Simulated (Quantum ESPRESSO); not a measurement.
**NaF (Villiaumite): zone-centre phonons**

Aim: the zone-centre modes of NaF (Villiaumite).

Method: DFT LDA, scalar-relativistic, plane waves, PseudoDojo norm-conserving pseudopotentials, in Quantum ESPRESSO 7.5.

**1. Starting point**

It takes space group Fm-3m (No. 225, cubic). Conventional cell: a = 4.640 Å, b = 4.640 Å, c = 4.640 Å, α = 90.00°, β = 90.00°, γ = 90.00°. Nearest to Na lie 6 F at 2.32 Å. Nearest to F lie 6 Na at 2.32 Å. Farther neighbours and most contacts between anions are not listed.

**2. A first look**

A cheap run with smearing and empty bands tells whether the crystal has a gap, which decides between fixed occupations and smearing later on.

Contents of probe.in:

```
&control
   calculation = 'scf'
   prefix = 'x'
   outdir = './tmp'
   pseudo_dir = './pseudo'
   tprnfor = .true.
   tstress = .true.
   verbosity = 'high'
/
&system
   ibrav = 2
   celldm(1) = 8.76832922
   nat = 2
   ntyp = 2
   ecutwfc = 97.0
   occupations = 'smearing'
   smearing = 'gaussian'
   degauss = 0.01
/
&electrons
   conv_thr = 1.0d-07
   mixing_beta = 0.7
   electron_maxstep = 100
/
ATOMIC_SPECIES
 Na     22.9898  Na.upf
 F      18.9984  F.upf
ATOMIC_POSITIONS crystal
 Na     0.000000000   0.000000000   0.000000000
 F      0.500000000   0.500000000   0.500000000
K_POINTS automatic
 6 6 6 0 0 0
```

Command:

```sh
$ OMP_NUM_THREADS=1 mpirun -n 4 pw.x -nk 4 -in probe.in > probe.out
```

What it wrote:

```text
[banners, grids, parts of the stress and lines that vanish by symmetry left out]
Program PWSCF v.7.5
     bravais-lattice index     =            2
     lattice parameter (alat)  =       8.7683  a.u.
[...]
kinetic-energy cutoff     =      97.0000  Ry
     charge density cutoff     =     388.0000  Ry
     scf convergence threshold =      1.0E-07
[...]
Exchange-correlation= SLA  PW   NOGX NOGC
                           (   1   4   0   0   0   0   0)
[...]
48 Sym. Ops., with inversion, found
[...]
(     0          1          0      )
                  (     0          0          1      )
[...]
(  0.0000000  1.0000000  0.0000000 )
                  (  0.0000000  0.0000000  1.0000000 )
[...]
(     1          0         -1      )
                  (     0          0         -1      )
[...]
(  0.0000000 -1.0000000  0.0000000 )
[...]
(     0          1         -1      )
                  (     0          1          0      )
[...]
( -1.0000000  0.0000000  0.0000000 )
                  (  0.0000000  1.0000000  0.0000000 )
[...]
number of k points=    16  Gaussian smearing, width (Ry)=  0.0100
[...]
End of self-consistent calculation
[...]
the Fermi energy is     4.6818 ev
!    total energy              =    -140.61472842 Ry
[...]
convergence has been achieved in   7 iterations
[...]
atom    1 type  1   force =     0.00000000    0.00000000    0.00000000
     atom    2 type  2   force =     0.00000000    0.00000000    0.00000000
[...]
Total force =     0.000000     Total SCF correction =     0.000000
[...]
total   stress  (Ry/bohr**3)                   (kbar)     P=      -44.96
[...]
XML data file, charge density, pseudopotentials, collected wavefunctions

   JOB DONE.
```

Wall time 2.2 s (4 MPI ranks of Arm Neoverse V1, shared host).

Read from the output:

- volume per atom: 12.49 Å³
- pressure: -4.496 GPa
- gap on the k-mesh: 5.971 eV

A gap of 6.0 eV opens on this mesh, so the crystal is taken as an insulator; the start stands at -4.5 GPa.

**3. Relaxation**

The relaxation runs at a cutoff a fifth above that of the response, since stress converges more slowly with the basis than frequencies do. Forces and stress are brought to rest with tight thresholds.

Contents of relax.in:

```
&control
   calculation = 'vc-relax'
   prefix = 'x'
   outdir = './tmp'
   pseudo_dir = './pseudo'
   tprnfor = .true.
   tstress = .true.
   forc_conv_thr = 2.0d-05
   etot_conv_thr = 1.0d-07
   nstep = 40
/
&system
   ibrav = 2
   celldm(1) = 8.76832922
   nat = 2
   ntyp = 2
   ecutwfc = 116
   occupations = 'fixed'
   nbnd = 10
/
&electrons
   conv_thr = 1.0d-11
   mixing_beta = 0.7
   electron_maxstep = 100
/
&ions
/
&cell
   press_conv_thr = 0.2
/
ATOMIC_SPECIES
 Na     22.9898  Na.upf
 F      18.9984  F.upf
ATOMIC_POSITIONS crystal
 Na     0.000000000   0.000000000   0.000000000
 F      0.500000000   0.500000000   0.500000000
K_POINTS automatic
 8 8 8 0 0 0
```

Command:

```sh
$ OMP_NUM_THREADS=1 mpirun -n 4 pw.x -nk 4 -in relax.in > relax.out
```

What it wrote:

```text
[banners, grids, parts of the stress and lines that vanish by symmetry left out]
[banner, memory and clock lines left out]
Program PWSCF v.7.5

[...]
kinetic-energy cutoff     =     116.0000  Ry
     charge density cutoff     =     464.0000  Ry
     scf convergence threshold =      1.0E-11
[...]
energy convergence thresh.=      1.0E-07
     force convergence thresh. =      2.0E-05
     press convergence thresh. =      2.0E-01
     Exchange-correlation= SLA  PW   NOGX NOGC
                           (   1   4   0   0   0   0   0)
[...]
48 Sym. Ops., with inversion, found
[...]
number of k points=    29
[...]
End of self-consistent calculation
[...]
highest occupied, lowest unoccupied level (ev):     0.4643    6.4353
!    total energy              =    -140.61475278 Ry
[...]
convergence has been achieved in  10 iterations
[...]
atom    1 type  1   force =    -0.00000000   -0.00000000   -0.00000000
     atom    2 type  2   force =     0.00000000    0.00000000    0.00000000
     Total force =     0.000000     Total SCF correction =     0.000000
[...]
total   stress  (Ry/bohr**3)                   (kbar)     P=      -44.84
[...]
number of bfgs steps    =   0
[...]
CELL_PARAMETERS (alat=  8.76832922)
[...]
ATOMIC_POSITIONS (crystal)
Na               0.0000000000       -0.0000000000        0.0000000000
F                0.5000000000        0.5000000000        0.5000000000
[...]
New effective cutoffs (rho, wfc):  469.26  117.77
[...]
End of self-consistent calculation
[...]
highest occupied, lowest unoccupied level (ev):     0.6334    6.7273
!    total energy              =    -140.61579721 Ry
[...]
convergence has been achieved in   7 iterations
[...]
atom    1 type  1   force =     0.00000000    0.00000000    0.00000000
     atom    2 type  2   force =    -0.00000000   -0.00000000   -0.00000000
     Total force =     0.000000     Total SCF correction =     0.000000
[...]
total   stress  (Ry/bohr**3)                   (kbar)     P=      -35.31
[...]
number of bfgs steps    =   1
[...]
CELL_PARAMETERS (alat=  8.76832922)
[...]
ATOMIC_POSITIONS (crystal)
Na              -0.0000000000        0.0000000000       -0.0000000000
F                0.5000000000        0.5000000000        0.5000000000
[...]
New effective cutoffs (rho, wfc):  480.26  120.53
[...]
End of self-consistent calculation
[...]
highest occupied, lowest unoccupied level (ev):     0.8999    7.1873
!    total energy              =    -140.61683930 Ry
[...]
convergence has been achieved in   8 iterations
[...]
atom    1 type  1   force =     0.00000000    0.00000000    0.00000000
     atom    2 type  2   force =     0.00000000    0.00000000    0.00000000
     Total force =     0.000000     Total SCF correction =     0.000000
[...]
total   stress  (Ry/bohr**3)                   (kbar)     P=      -18.60
[...]
number of bfgs steps    =   2
[...]
CELL_PARAMETERS (alat=  8.76832922)
[...]
ATOMIC_POSITIONS (crystal)
[...]
New effective cutoffs (rho, wfc):  492.36  123.57
[...]
End of self-consistent calculation
[...]
highest occupied, lowest unoccupied level (ev):     1.2004    7.7062
!    total energy              =    -140.61716763 Ry
[...]
convergence has been achieved in   8 iterations
[...]
atom    1 type  1   force =     0.00000000    0.00000000    0.00000000
     atom    2 type  2   force =    -0.00000000   -0.00000000    0.00000000
     Total force =     0.000000     Total SCF correction =     0.000000
[...]
total   stress  (Ry/bohr**3)                   (kbar)     P=        2.80
[...]
number of bfgs steps    =   3
[...]
CELL_PARAMETERS (alat=  8.76832922)
[...]
ATOMIC_POSITIONS (crystal)
[...]
New effective cutoffs (rho, wfc):  490.78  123.17
[...]
End of self-consistent calculation
[...]
highest occupied, lowest unoccupied level (ev):     1.1609    7.6380
!    total energy              =    -140.61717417 Ry
[...]
convergence has been achieved in   7 iterations
[...]
atom    1 type  1   force =     0.00000000    0.00000000    0.00000000
     atom    2 type  2   force =    -0.00000000   -0.00000000   -0.00000000
     Total force =     0.000000     Total SCF correction =     0.000000
[...]
total   stress  (Ry/bohr**3)                   (kbar)     P=       -0.17
[...]
number of bfgs steps    =   4
[...]
CELL_PARAMETERS (alat=  8.76832922)
[...]
ATOMIC_POSITIONS (crystal)
[...]
New effective cutoffs (rho, wfc):  490.88  123.20
[...]
End of self-consistent calculation
[...]
highest occupied, lowest unoccupied level (ev):     1.1632    7.6420
!    total energy              =    -140.61717420 Ry
[...]
convergence has been achieved in   5 iterations
[...]
atom    1 type  1   force =     0.00000000    0.00000000   -0.00000000
     atom    2 type  2   force =    -0.00000000   -0.00000000    0.00000000
     Total force =     0.000000     Total SCF correction =     0.000000
[...]
total   stress  (Ry/bohr**3)                   (kbar)     P=       -0.00
[...]
bfgs converged in   6 scf cycles and   5 bfgs steps
[...]
End of BFGS Geometry Optimization
     Final enthalpy           =    -140.6171742004 Ry
     File ./tmp/x.bfgs deleted, as requested
[...]
CELL_PARAMETERS (alat=  8.76832922)
[...]
ATOMIC_POSITIONS (crystal)
Na              -0.0000000000        0.0000000000       -0.0000000000
F                0.5000000000        0.5000000000        0.5000000000
[...]
Final scf calculation at the relaxed structure.
[...]
kinetic-energy cutoff     =     116.0000  Ry
     charge density cutoff     =     464.0000  Ry
     scf convergence threshold =      1.0E-13
[...]
press convergence thresh. =      2.0E-01
     Exchange-correlation= SLA  PW   NOGX NOGC
                           (   1   4   0   0   0   0   0)
[...]
48 Sym. Ops., with inversion, found
[...]
number of k points=    29
[...]
End of self-consistent calculation
[...]
highest occupied, lowest unoccupied level (ev):     1.1632    7.6420
!    total energy              =    -140.61716339 Ry
[...]
convergence has been achieved in  13 iterations
[...]
atom    1 type  1   force =    -0.00000000    0.00000000   -0.00000000
     atom    2 type  2   force =     0.00000000    0.00000000    0.00000000
     Total force =     0.000000     Total SCF correction =     0.000000
[...]
total   stress  (Ry/bohr**3)                   (kbar)     P=        0.09
[...]
XML data file, charge density, pseudopotentials, collected wavefunctions
```

The job ended after 32 s (4 MPI ranks; 2.1 min of CPU time).

The steps of the relaxation:

```csv
step,energy less that of the first step (eV),largest force (eV/Å),pressure (GPa),volume (Å³)
1,0.0000,0.0000,-4.48,24.97
2,-0.0142,0.0000,-3.53,24.41
3,-0.0284,0.0000,-1.86,23.57
4,-0.0329,0.0000,0.28,22.71
5,-0.0329,0.0000,-0.02,22.82
6,-0.0329,0.0000,0.00,22.81
7,-0.0328,0.0000,0.01,22.81
```

```csv
"conventional cell, symmetrised",before,after,change
a (Å),4.640,4.502,-3.0 %
b (Å),4.640,4.502,-3.0 %
c (Å),4.640,4.502,-3.0 %
volume (Å³/atom),12.49,11.41,-8.7 %
```

Final coordinates:

```cif
data_structure
_symmetry_space_group_name_H-M 'P 1'
_symmetry_Int_Tables_number 1
_cell_length_a 3.1835
_cell_length_b 3.1835
_cell_length_c 3.1835
_cell_angle_alpha 60.000
_cell_angle_beta 60.000
_cell_angle_gamma 60.000
_cell_volume 22.81
loop_
_atom_site_label
_atom_site_type_symbol
_atom_site_fract_x
_atom_site_fract_y
_atom_site_fract_z
_atom_site_occupancy
Na1 Na 0.00000 0.00000 0.00000 1
F2 F 0.50000 0.50000 0.50000 1
```

The last row of the table of steps is pw.x's closing run on a basis chosen anew for the final cell, so its energy can jump.

This step gave:

```
volume per atom   : 11.41 Å³
pressure          : 0.009 GPa
gap on the k-mesh : 6.479 eV
```

The volume changes by -8.7 % from the cell with which this run began.

**4. Self-consistent run for the response**

The response is built on this ground state, so it is converged far tighter than an energy would need. With a gap, occupations are fixed, which also allows the response to an electric field.

Contents of scf.in:

```
&control
   calculation = 'scf'
   prefix = 'x'
   outdir = './tmp'
   pseudo_dir = './pseudo'
   tprnfor = .true.
   tstress = .true.
/
&system
   ibrav = 2
   celldm(1) = 8.50776829
   nat = 2
   ntyp = 2
   ecutwfc = 97.0
   occupations = 'fixed'
   nbnd = 10
/
&electrons
   conv_thr = 1.0d-12
   mixing_beta = 0.7
   electron_maxstep = 100
/
ATOMIC_SPECIES
 Na     22.9898  Na.upf
 F      18.9984  F.upf
ATOMIC_POSITIONS crystal
 Na     0.000000000   0.000000000   0.000000000
 F      0.500000000   0.500000000   0.500000000
K_POINTS automatic
 8 8 8 0 0 0
```

Command:

```sh
$ OMP_NUM_THREADS=1 mpirun -n 4 pw.x -nk 4 -in scf.in > scf.out
```

What it wrote:

```text
[banners, grids, parts of the stress and lines that vanish by symmetry left out]
[banner, memory and clock lines left out]
Program PWSCF v.7.5

[...]
kinetic-energy cutoff     =      97.0000  Ry
     charge density cutoff     =     388.0000  Ry
     scf convergence threshold =      1.0E-12
[...]
Exchange-correlation= SLA  PW   NOGX NOGC
                           (   1   4   0   0   0   0   0)
[...]
48 Sym. Ops., with inversion, found
[...]
number of k points=    29
[...]
End of self-consistent calculation
[...]
highest occupied, lowest unoccupied level (ev):     1.1632    7.6420
!    total energy              =    -140.61713926 Ry
[...]
convergence has been achieved in  11 iterations
[...]
atom    1 type  1   force =    -0.00000000   -0.00000000   -0.00000000
     atom    2 type  2   force =     0.00000000    0.00000000    0.00000000
     Total force =     0.000000     Total SCF correction =     0.000000
[...]
total   stress  (Ry/bohr**3)                   (kbar)     P=       -0.07
[...]
XML data file, charge density, pseudopotentials, collected wavefunctions
```

Run time: 4.1 s. Hardware: 4 MPI ranks.

Read from the output:

```yaml
pressure: -0.007000 GPa
```

The cell stands at -0.0070 GPa, close enough for phonons.

(Continued in part 2 of 4.)

[Host names and launcher messages were left out of these logs when they were recorded.]

[Logs are printed without paths, hosts, clocks, repeated set-up lines and the standing remarks that a program may print on its own settings, such as how far it seeks lower states.]

[Hosts, paths, dates, database ids (printed as entryN), source tags and the programs' standing remarks are cut or masked in the printed files.]
